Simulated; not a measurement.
input.yaml

```yaml
crystal:
  lattice:
    - [5.6953065649, 0.0, 0.0]
    - [-2.8476532825, 4.9322801676, 0.0]
    - [0.0, 0.0, 3.441765098]
  atoms:
    - { symbol: Pb, position: [0.0, 0.0, 0.0] }
    - { symbol: Pb, position: [0.3333333333, 0.6666666667, 0.5] }
    - { symbol: Pb, position: [0.6666666667, 0.3333333333, 0.5] }
hamiltonian:
  xc: pbe
  pseudopotentials:
    kind: paw
    paw:
      Pb: "pseudopotentials/Pb.paw"
basis:
  ecutwfc: 420
  fft_grid_basis: typed
kpoints:
  mp_grid: { grid: [9, 9, 12], shift: [0, 0, 0] }
magnetization:
  spin_polarized: false
scf:
  occupations: { method: fermi_dirac, width: 0.1 }
```

Output

```
Engine: dft, x86_64-unknown-linux-gnu
Pseudopotentials: kind: paw
Pseudopotential: Pb, paw, valence charge 14, recommended cutoff 420 eV (normal) 
Functional definition: PBE
  parameter kappa = 0.804
  parameter beta = 0.06672455060314922
  exchange = pbe_x(kappa = kappa, mu = beta*pi^2/3)
  correlation = pbe_c(beta = beta)
Crystal: 3 atoms, lattice volume = 96.682 Å³
Basis set: ecut = 420 eV, 1895 PW (Γ)
Bands: 25, of which v1, the nominal top of the filled ones, is band 21 counted from 1 (20 counted from 0)
Symmetry: 24 space group operations
Space group: P6/mmm (ITA 191), of the structure as read, at distance tolerance 4.6e-5 Å
k-points: 84 of 972
Non-local potential: Pb, projectors of the file, l = 0: 2, l = 1: 2, l = 2: 2, l = 3: 2
PAW form: soft (Blöchl's): semilocal exchange-correlation on the pseudo side does not see the compensation charge
PAW one-centre angular grid: Pb, 590 points (default); XC on 64 Gauss nodes
Initial density: superposition of atomic densities (neutral atoms: chi_scale 0, normalization atom), corrected by the library's trained network
Initial wavefunctions: pseudopotential atomic-orbital guess
Functional: x = pbe(κ = 0.804, μ = 0.2195149727645171), c = pbe(β = 0.06672455060314922)
SCF iter   1: F=—  HF=-35719.116882 eV  |F-HF|=—  |Δ(HF+E_count)|=         —  Δρ=9.66e-4  dr2=2.45e-3  ethr=1.77e-3  ⟨swp⟩=9.3  Hψ=22864  notcnv=0  defer=27
automatic band count: the SCF goes on with 29 bands, as 25 were too few: the levels above may hold too much charge
SCF iter   2: F=—  HF=-35719.113858 eV  |F-HF|=—  |Δ(HF+E_count)|=   3.02e-3  Δρ=6.44e-4  dr2=1.05e-3  ethr=5.82e-6  ⟨swp⟩=2.2  Hψ=4705  notcnv=0  defer=30
SCF iter   3: F=—  HF=-35719.113750 eV  |F-HF|=—  |Δ(HF+E_count)|=   1.08e-4  Δρ=2.97e-4  dr2=9.92e-5  ethr=2.51e-6  ⟨swp⟩=3.0  Hψ=4312  notcnv=0  defer=30
SCF iter   4: F=—  HF=-35719.113721 eV  |F-HF|=—  |Δ(HF+E_count)|=   2.97e-5  Δρ=1.64e-4  dr2=2.09e-5  ethr=2.36e-7  ⟨swp⟩=2.5  Hψ=2847  notcnv=0  defer=30
SCF iter   5: F=—  HF=-35719.113711 eV  |F-HF|=—  |Δ(HF+E_count)|=   9.38e-6  Δρ=1.53e-5  dr2=2.19e-7  ethr=4.98e-8  ⟨swp⟩=2.0  Hψ=4114  notcnv=0  defer=30
SCF iter   6: F=-35719.113711 eV  HF=-35719.113712 eV  |F-HF|=2.66e-8  |Δ(HF+E_count)|=   1.15e-7  Δρ=7.94e-6  dr2=4.53e-8  ethr=2.38e-10  ⟨swp⟩=3.0  Hψ=4836  notcnv=0
SCF 1 converged in 6 iterations: F = -35719.113711 eV  dr2 = 4.53e-8
SCF converged after 6 iterations
Free energy (F): -35719.113711 eV
Harris-Foulkes:  -35719.113712 eV  (|F-HF|=2.66e-8)
Internal energy: -35719.052040 eV  (E = F + TS)
E sigma→0 (E₀):  -35719.082876 eV
Entropy (-TS):   -0.061671 eV (-20.557 meV/atom)
Fermi energy:    10.067891 eV
--- Per-component energies (eV) ---
  E_band       = -145.996941
  E_kinetic    = 865.166180
  E_local      = -3177.653764  (includes V_loc(G=0)·N_el)
  E_nonlocal   = 1048.705012
  E_hartree    = 1259.345596
  E_xc         = -661.291827
  E_vxc        = -396.118486  (∫ρ·V_xc dr)
  E_paw        = -31217.035856  (= ΣΔE_a)
  E_vpaw       = -1004.796089  (= ΣTr[D̂ρ^β])
  E_aug_tail   = 0.000146  (compensation charges beyond the density's cutoff)
  E_ewald      = -3836.287527
  E_smearing   = -0.061671  (= −TS)
  E_closure    = -0.000000  (closes the sum)
  Σ components = -35719.113711   (vs F -35719.113711, Δ=0.00e0)
```

The run behind this (3 atoms in its input) took 16 s of wall time on one thread (processor not recorded). The program was a development build.
